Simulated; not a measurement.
**CsCl-type LaN**

Computed with an electronic-structure code (plane waves, PAW, 420 eV cutoff): PBEsol, scalar-relativistic, no spin polarisation, 10×10×10 k-mesh, Gaussian smearing of 0.05 eV. The datasets are the program's generated set soft_2.

```yaml
crystal:
  lattice:
    - [3.12259, 0.00000, 0.00000]
    - [0.00000, 3.12259, 0.00000]
    - [0.00000, 0.00000, 3.12259]
  atoms:
    - { symbol: La, position: [0.00000, 0.00000, 0.00000] }
    - { symbol: N, position: [0.50000, 0.50000, 0.50000] }
```

The start was a prototype's sites filled with these elements. The Crystallography Open Database lists the compound in space group Fm-3m (rock salt), so this is a trial structure.

The cell has space group Pm-3m (read at 0.01 Å). In it the stress is 0.14, 0.14, 0.14, 0.00, 0.00, 0.00 GPa and the largest force component 0.000 eV/Å. Each change below starts from this cell, without further relaxation. Stress is in GPa, positive in compression, in the order xx, yy, zz, yz, xz, xy; energies are counted from the cell above and are free energies with the smearing's entropy, which match forces and stress in a metal.

Task: What happens when atom 2 (N) is moved by 0.20 Å along x?

Result: The energy changes by -38.2 meV per cell, and the force on it along the shift is 0.199 eV/Å (−F/u = -1.00 eV/Å²). Stress: 0.41, 1.97, 1.97, 0.00, 0.00, 0.00.
```tsv
atom	Fx (eV/Å)	Fy	Fz
La1	-0.199	0.000	0.000
N2	0.199	0.000	0.000
```

Task: What stress follows from an engineering strain of -1 % in yy, atoms carried along?

Result: 0.37, 3.96, 0.37, 0.00, 0.00, 0.00 GPa; the energy changes by 3.8 meV per cell.
The change of the stress over the strain gives a clamped-atom stiffness of about 382 GPa for this component, a secant value that lies under the elastic constant in tension and over it in compression, by several per cent for each per cent of strain.
In a harmonic crystal the energy would rise by V(½Cε² − σ₀ε), with σ₀ the stress of the unstrained cell, = 3.9 meV, which matches.

No spin–orbit coupling, a notable omission for heavy elements. A displaced or strained copy of the relaxed cell lay 19.2 meV/atom lower, so the structure isn't a true minimum at this level.

Time and hardware: 3 timed runs behind this (PBEsol single point; inputs of 2 atoms) took 1.6 to 2.5 s of wall time each, on 4 threads (processor not recorded). The program was a development build.
